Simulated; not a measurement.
## Li started on an In site and an In vacancy, 10.18 Å apart on the ideal sites in zincblende InP, 63 atoms, charge 0

All numbers come from an electronic-structure code (PAW, plane waves, no spin–orbit coupling) at the single k point (¼, ¼, ¼) without its symmetry partners. The atoms were relaxed with PBEsol in a fixed cell; other functionals are single points on those atoms unless said otherwise. The valence top and gap of the host come from its small cell on a dense mesh, with the band extrema sought between the mesh points, lined up by the mean potential, PBEsol gap 0.57 eV, r²SCAN gap 1.11 eV.

Cell: a = 11.756 Å, b = 11.756 Å, c = 11.756 Å, α = 90.00°, β = 90.00°, γ = 90.00°.

Nearest atoms after relaxation, from the placed atom (for vacancies from the middle of the vacant sites): P at 2.41 Å, P at 2.44 Å, P at 2.45 Å, P at 2.45 Å.

Chemical potentials μ are those of reference phases of the elements at zero temperature by the same functional (the usual solids, diamond for C, grey Sn, and the molecules H2, N2, O2, F2, Cl2, Br2 and S8).

```csv
functional,E(defect) − E(host) − Σ nμ + q·E_VBM (eV),monopole (eV),alignment (eV),formation energy at E_F = VBM (eV),moment (μB),"wall time, shared host"
PBEsol,5.76,0.00,0.00,5.76,1.0,7.2 s on NVIDIA GB200 (relaxation)
r²SCAN,6.43,0.00,0.00,6.43,1.0,8.8 s on NVIDIA GB200
```

r²SCAN one-electron levels near the gap (the ten most localised at most), from the host's valence top:

```csv
level (eV),spin,filling,atoms sharing it,element of the atom with most weight
-0.25,down,0.00,4.0,P
-0.25,down,0.00,20.5,spread
-0.25,down,0.00,20.5,spread
```

All elements are taken at their own reference at once; growth conditions shift these energies, within the limits that competing phases set.

One k point and a cell of this size can leave errors of several tenths of an eV in such numbers.

The neutral pair is costly to form, at 5.76 eV with PBEsol and 6.43 eV with r²SCAN. Both constituents are acceptors: monovalent Li supplies fewer bonding electrons than trivalent In, and the vacancy supplies none, so P-derived bonding states are left partly empty. The higher r²SCAN value may reflect a larger cost of removing In from the host or of leaving these states unfilled.

The empty spin-down levels fit this electron deficiency. One is concentrated on a few atoms, mainly P, while the other two are spread out, which suggests dangling-bond character mixed with host valence states. Since all lie below the valence top, they don't establish deep acceptor levels, and the total moment of 1.0 μB doesn't by itself imply a spin localised at either defect. The short Li–P contacts are compatible with Li remaining near the In site, drawn towards the negatively polarised P atoms. Whether Li and the vacancy attract each other remains open without energies for the isolated defects or a closer pair.
